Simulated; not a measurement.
The numbers come from plane-wave PAW DFT: PBE, dipole correction along c with an applied field of 0.07 V/Å, collinear spin, 420 eV, 5×5×1 Γ-centred k points, fermi-dirac occupations (width 0.1 eV). Nothing was relaxed.

Computed maps in the lattice plane spanned by b (left to right, 3.87 Å, 12 points from zero) and c (bottom to top, 20.38 Å, 26 points from zero), 90° apart, at height 0.476 along a. The fields are smooth PAW ones with compensation charges, not the true ones near nuclei.

Valence density. Digits on a logarithmic scale: 0 up to 0.03 e/Å³, each further digit a factor of 1.6, 9 from 1.3 e/Å³ up:
```
000000000000
000000000000
000000000000
000000000000
000000000000
000000000000
000000000000
000000000000
000122210000
124799996321
236999998532
444578865444
864444456899
986666778999
556762577766
235677775432
001233321000
000000000000
000000000000
000000000000
000000000000
000000000000
000000000000
000000000000
000000000000
000000000000
```

ELF. Ten even steps from '0' (0.00) to '9' (0.91):
```
000000000000
000000000000
000000000000
000000000000
000000000000
000000000000
221111112222
332111112334
310000000023
101478862001
103787885101
210135421123
212212222233
323666752366
138810078421
258999998631
015799986300
000133321000
000000000000
000000000000
000000000000
000000000000
000000000000
000000000000
000000000000
000000000000
```

Question: The cell is YbNi2P2. Which atoms lie within 0.2 Å of this plane, and where (fractions of b and c)?

Answer: Yb at (0.44, 0.58), P at (0.44, 0.42), Ni at (0.88, 0.47). The whole cell:
```
Yb P Ni
1.0
     3.90839    0.00000    0.00000
     0.06487    3.86768    0.00000
     0.00000    0.00000   20.37583
Yb P Ni
1 2 2
Direct
  0.47583 0.43918 0.58284
  0.45121 0.43610 0.41716
  0.96497 0.90846 0.52185
  0.96374 0.39747 0.47779
  0.46500 0.87765 0.46929
```

The state carries no moments; the state need not be the lowest.

Origin: a slab in vacuum, so it need not be a known compound. Caveats: the input typed no starting moments; the exchange-correlation potential is rough where the density is thin; the k mesh is coarse if the cell is a metal; atoms or cell far from equilibrium; f levels without a U or exact exchange are poorly placed.

Time and hardware: the run behind this (5 atoms in its input) took 93 s of wall time on one thread (processor not recorded). The program was a development build.
